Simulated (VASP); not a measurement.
Runs of VASP 6.6.1 on TlF. It takes space group F-43m (No. 216, cubic). Conventional cell: a = 6.165 Å, b = 6.165 Å, c = 6.165 Å, α = 90.00°, β = 90.00°, γ = 90.00°. Tl (site symmetry -43m) is surrounded by 4 F at 2.67 Å. F (site symmetry -43m) is surrounded by 4 Tl at 2.67 Å. The cell was built by a generator and needn't be a form met in nature.

```csv
task,cell,cutoff (eV),smearing,k mesh for the DOS,occupations for the DOS,gap on the mesh (eV),pressure (GPa),relaxed volume (Å³/atom)
relaxation of cell and atoms,relaxed,600,gaussian 0.02 eV,-,-,3.18,0.0,29.02
single point,"R3m, 29.28 Å³/atom",520,gaussian 0.1 eV,-,-,3.20,-0.2,-
relaxation of cell and atoms,relaxed,600,gaussian 0.1 eV,-,-,(b),0.0,28.76
single point,"F-43m, 29.21 Å³/atom",520,gaussian 0.02 eV,-,-,3.19,(a),-
```

Alike in all rows: level PBE; potentials or basis VASP PAW PBE potentials, release 64 (Tl_d, F); no spin polarisation; k mesh 6 × 6 × 6.

Problem. Fill in the values left out.

Solution. (a) -0.1; (b) 3.16.

Caveats: spin-orbit coupling is left out, which as a rule narrows the gap of such compounds by several tenths of an eV; the volume moved by over 15 % at a fixed basis, so the end points are rough (some runs).

A k mesh can miss the band edges, and the runs leave out spin-orbit coupling on Tl.

Wall times with 2 atoms in the input: PBE single point (2 runs), 12 to 27 s each; PBE cell relaxation (2 runs), 30 to 44 s each. They ran on one MPI rank of Intel Xeon Platinum 8488C (Sapphire Rapids). Launch command: `mpirun -np 1 vasp_std > vasp.out`. The times give a sense of scale, and aren't a controlled comparison. The hosts were shared with other jobs.
